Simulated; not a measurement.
The elements of this relaxed trial crystal are hidden behind letters.

```
lattice vectors (Å)
   3.1722    0.0000    0.0000
  -1.5861    2.7472    0.0000
   0.0000    0.0000    5.1428
fractional positions
X 0.6667 0.3333 0.9998
Z 0.0000 0.0000 0.5019
Q 0.6667 0.3333 0.3709
Q 0.0000 0.0000 0.8874
```

The calculation used DFT PBE, scalar-relativistic, plane waves, PAW. Settings of the last relaxation (4-atom cell): 420 eV, 12×12×6 k points, Gaussian smearing of 0.02 eV, no spin polarisation.

```
Space group                                : P3m1 (No. 156)
Conventional cell                          : a = 3.172 Å, c = 5.143 Å
Volume per atom                            : 11.20 Å³
Density                                    : 4.62 g/cm³
Energy over the elements                   : −0.896 eV/atom
Gap on the 12×12×6 mesh of the 4-atom cell : 2.69 eV
```

Energies are uncorrected and count from the elements' standard states at the same level.

Q: X is a p-block element of period 3, Z is a p-block element of period 4 and Q is a p-block element of period 2. Which elements are they?

A: X = Al, Z = Ga, Q = N, so the formula is AlGaN2. Density times volume gives a mean mass of 4.62 × 11.20/1.6605 = 31.2 u per atom, and this set has 31.2 u. Al is surrounded by 4 N at 1.91–1.92 Å; around Ga lie 4 N at 1.95–1.98 Å; N on its first site is surrounded by 1 Al at 1.91 Å and 3 Ga at 1.95 Å; 1 more site not described. Other sets within the hints have nearly the same mass, so mass alone doesn't settle it; this one was computed.

Kohn–Sham gaps at this level usually fall short of measured ones. A structure relaxed within its symmetry needn't be a true minimum.

Cost: of two of the runs behind this (PBE cell relaxation; inputs of 4 atoms), the shorter took 10 s of wall time and the longer 54 s, on one thread of Intel Xeon at 2.5 GHz (Skylake/Cascade Lake). Launch command: `dft run input.yaml --threads 1 --pin off --max-ram 2560MiB --backend cpu --events-out ev --progress --plain --runs-dir out`. The hosts were shared, so the times are rough. The program was a development build.
